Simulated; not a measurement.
# BiP (NiAs-type structure)

Method: PBE, scalar-relativistic; no spin polarisation; PAW, 420 eV, 10×10×6 k-mesh, Gaussian smearing of 0.05 eV; PAW files: the program's generated set soft_2.

```
Bi P
1.0
     4.04990    0.00000    0.00000
    -2.02495    3.50731    0.00000
     0.00000    0.00000    7.21648
Bi P
2 2
Cartesian
  0.0000 0.0000 0.0000
  0.0000 0.0000 3.6082
  0.0000 2.3382 1.8041
  2.0249 1.1691 5.4124
```

This is a trial structure made by placing the elements on a prototype's sites, so it needn't be the stable form.

The geometry was relaxed with PBE and stays fixed; the gap of the first row includes a band path, the others are on their meshes. A negative pressure means that the level wants a smaller cell.

| level | k-mesh | gap (eV) | P (GPa) | rough cost (core-min) |
| --- | --- | --- | --- | --- |
| PBE | 10×10×6 | metal | 0.0 | – |
| r²SCAN | 10×10×6, 500 eV | metal | -1.0 | 0.4 |
| PBE with spin–orbit coupling | 10×10×6 | metal | 0.6 | 1.3 |
| LDA | 10×10×6 | metal | -4.2 | 0.15 |

**Question.** Give the gap and the pressure for PBEsol (10×10×6).

**Answer.** Gap zero (metallic), pressure -2.9 GPa; cost of the order of 9 core-seconds.

**Reading the ladder.**

To first order a pressure P at this geometry moves the equilibrium volume by ΔV/V ≈ P/B0, with B0 = 65 GPa from PBE's equation of state: PBE with spin–orbit coupling 0.60/64.8 = +0.9 %, about 25.9 Å³/atom; r²SCAN −0.98/64.8 = −1.5 %, about 25.2 Å³/atom; PBEsol −2.87/64.8 = −4.4 %, about 24.5 Å³/atom; LDA −4.15/64.8 = −6.4 %, about 24.0 Å³/atom (from 25.63). These are estimates, not relaxations, and those over 6 % overshoot where the cell shrinks, since it stiffens.

The pressures rise from LDA over PBEsol to PBE. The gradient terms favour an uneven density and so weaken the binding; PBEsol's are smaller than PBE's, and LDA has none.

Pressures are a third of the stress tensor's trace; costs are rough, on shared cores (Arm Neoverse V1).
